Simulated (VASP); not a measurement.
VASP 6.6.1 run: Mg₂Sn

INCAR

```
NELM = 93
ISIF = 2
LREAL = .FALSE.
PREC = Accurate
NBANDS = 49
LWAVE = .FALSE.
ISMEAR = -1
LASPH = .TRUE.
EDIFF = 1E-7
ENCUT = 520
GGA = PE
LCHARG = .FALSE.
SIGMA = 0.02
IBRION = -1
NSW = 0
```

KPOINTS

```
KPOINTS created by Atomic Simulation Environment
0
Gamma
6 6 6
0 0 0
```

POSCAR

```
Sn Mg
 1.0000000000000000
    -0.1278746673000000    3.3872580261000000    3.3872580261000000
     3.3872580261000000   -0.1278746673000000    3.3872580261000000
     3.3872580261000000    3.3872580261000000   -0.1278746673000000
 Sn  Mg
   1   2
Cartesian
 -0.0000000000000000 -0.0000000000000000 -0.0000000000000000
  1.6796598643213903  1.6796598643213903  1.6796598643213903
  4.9669815205786101  4.9669815205786110  4.9669815205786110
```

The recommended PBE PAW datasets give the neutral cell 18 valence electrons.

Command

```
mpirun -np 1 vasp_std
```

OSZICAR

```
N       E                     dE             d eps       ncg     rms          rms(c)
DAV:   1     0.170721129693E+03    0.17072E+03   -0.55460E+03  3911   0.371E+02
DAV:   2     0.193377109487E+02   -0.15138E+03   -0.13255E+03  3376   0.207E+02
DAV:   3    -0.663707038909E+01   -0.25975E+02   -0.25567E+02  3679   0.435E+01
DAV:   4    -0.765755223786E+01   -0.10205E+01   -0.10194E+01  3768   0.900E+00
DAV:   5    -0.767458327780E+01   -0.17031E-01   -0.17029E-01  3888   0.121E+00    0.314E+00
DAV:   6    -0.742157416594E+01    0.25301E+00   -0.77681E-02  4397   0.682E-01    0.180E+00
DAV:   7    -0.735936819154E+01    0.62206E-01   -0.59871E-02  3856   0.845E-01    0.445E-01
DAV:   8    -0.736102499887E+01   -0.16568E-02   -0.92755E-03  4640   0.387E-01    0.188E-01
DAV:   9    -0.736148632383E+01   -0.46132E-03   -0.42668E-04  3736   0.581E-02    0.316E-02
DAV:  10    -0.736146747941E+01    0.18844E-04   -0.74805E-05  4272   0.566E-02    0.916E-03
DAV:  11    -0.736148202325E+01   -0.14544E-04   -0.10131E-05  3568   0.902E-03    0.429E-03
DAV:  12    -0.736148259361E+01   -0.57035E-06   -0.72166E-07  3896   0.251E-03    0.261E-03
DAV:  13    -0.736148259294E+01    0.66120E-09   -0.93418E-08  3592   0.699E-04
   1 F= -.73614826E+01 E0= -.73612133E+01  d E =-.538495E-03
```

Standard output (part)

```
POSCAR found type information on POSCAR SnMg
 POSCAR found :  2 types and       3 ions
 LDA part: xc-table for (Slater+PW92), standard interpolation
 POSCAR, INCAR and KPOINTS ok, starting setup
 WAVECAR not read
 entering main loop
```

From OUTCAR

```
k-points           NKPTS =     32   k-points in BZ     NKDIM =     32   number of bands    NBANDS=     49

   NELECT =      18.0000    total number of electrons

   dimension x,y,z NGX =    36 NGY =   36 NGZ =   36
   dimension x,y,z NGXF=    72 NGYF=   72 NGZF=   72

  energy-cutoff  :      520.00
  volume of cell :       82.13
      direct lattice vectors                 reciprocal lattice vectors
    -0.127874667  3.387258026  3.387258026    -0.139505546  0.144978736  0.144978736
     3.387258026 -0.127874667  3.387258026     0.144978736 -0.139505546  0.144978736
     3.387258026  3.387258026 -0.127874667     0.144978736  0.144978736 -0.139505546

 k-points in reciprocal lattice and weights: KPOINTS created by Atomic Simulation Env
   0.00000000  0.00000000  0.00000000       0.005
   0.16666667  0.00000000  0.00000000       0.028
   0.33333333  0.00000000  0.00000000       0.028
   0.50000000  0.00000000  0.00000000       0.014
   0.16666667  0.16666667  0.00000000       0.028
   0.33333333  0.16666667  0.00000000       0.056
   0.50000000  0.16666667  0.00000000       0.056
  -0.33333333  0.16666667  0.00000000       0.056
   ...

 E-fermi :   3.7534

 k-point     1 :       0.0000    0.0000    0.0000
  band No.  band energies     occupation
      1     -17.0835      2.00000
      2     -17.0835      2.00000
      3     -17.0819      2.00000
      4     -17.0493      2.00000
      5     -17.0493      2.00000
      6      -4.9695      2.00000
      7       3.7772      0.46653
      8       3.7772      0.46653
      9       4.0244      0.00000
     10       4.8100      0.00000
     11       5.7444      0.00000
     12       5.7444      0.00000
     13       6.4553      0.00000
     14       7.5394      0.00000
     15       9.2350      0.00000
     16       9.2350      0.00000
     17       9.5130      0.00000
     18       9.6027      0.00000
     19       9.6027      0.00000
     20      12.8720      0.00000
     21      19.3928      0.00000
     22      19.3928      0.00000
     23      19.4402      0.00000
     24      19.5678      0.00000
     25      19.5678      0.00000
     26      20.0438      0.00000
     27      21.3814      0.00000
     28      21.5808      0.00000
     29      21.5808      0.00000
     30      21.9518      0.00000
     31      21.9518      0.00000
     32      25.3300      0.00000
     33      25.3300      0.00000
     34      26.7103      0.00000
     35      26.8605      0.00000
     36      26.8605      0.00000
     37      28.7871      0.00000
     38      29.2030      0.00000
     39      29.6393      0.00000
     40      29.6393      0.00000
     41      29.6721      0.00000
     42      29.8266      0.00000
     43      29.8266      0.00000
     44      30.5452      0.00000
     45      30.5452      0.00000
     46      30.6958      0.00000
     47      30.9561      0.00000
     48      31.1419      0.00000
     49      31.2493      0.00000

 ...

  Total       -0.7548813     -0.7548813     -0.7548813      0.5425555      0.5425555      0.5425555
  in kB      -14.7266367    -14.7266367    -14.7266367     10.5844682     10.5844682     10.5844682
  external PRESSURE =     -14.7266367 kB  Pullay stress =       0.0000000 kB

 POSITION                                       TOTAL-FORCE (eV/Angst)
 -----------------------------------------------------------------------------------
      0.00000      0.00000      0.00000        -0.000000      0.000000     -0.000000
      1.67966      1.67966      1.67966         0.012908      0.012908      0.012908
      4.96698      4.96698      4.96698        -0.012908     -0.012908     -0.012908
 -----------------------------------------------------------------------------------
    total drift:                               -0.000000     -0.000000      0.000000

  FREE ENERGIE OF THE ION-ELECTRON SYSTEM (eV)
  ---------------------------------------------------
  free  energy   TOTEN  =        -7.3614825929 eV

  energy  without entropy=       -7.3609440978  energy(sigma->0) =       -7.36121335
```

It converged. Results: gap between bands v and c on the k mesh -0.51 eV (bands overlap: a metal); least direct gap on the k mesh 0.79 eV; pressure -1.5 GPa; largest force 0.02 eV/Å. Band v is the last that the valence electrons fill when counted band by band, and c is the next.

On sound settings PBE gives a gap of -0.51 eV on its mesh and a pressure of -1.5 GPa for the intended cell.

The run took about 83 s on one core of a shared host (Intel Xeon Platinum 8488C) and held 0.25 GiB at most.
